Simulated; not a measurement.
Equation of state of arsenic, fcc

Level of theory: DFT, PBE, plane waves (420 eV) with PAW, scalar-relativistic.

The cell is scaled uniformly from the relaxed one, with fractional coordinates and shape fixed. Energies are extrapolated to zero smearing, pressures are those at the given smearing. Magnetic state: spin not included.

```tsv
V (Å³/atom)	E − E₀ (meV/atom)	P (GPa)
17.020	84.7	13.26
17.794	34.3	7.86
18.567	7.5	3.47
19.341	0.0	-0.07
20.114	7.9	-2.92
20.888	28.2	-5.23
21.662	58.7	-7.09
```

Fit a third-order Birch-Murnaghan equation.

V₀ = 19.31 Å³/atom, B₀ = 80 GPa, B₀′ = 4.3.

Time and hardware: 7 timed runs behind this (PBE equation of state) took 5.9 to 7.7 s of wall time each (median 6.6 s), on one thread (processor not recorded). The program was a development build.
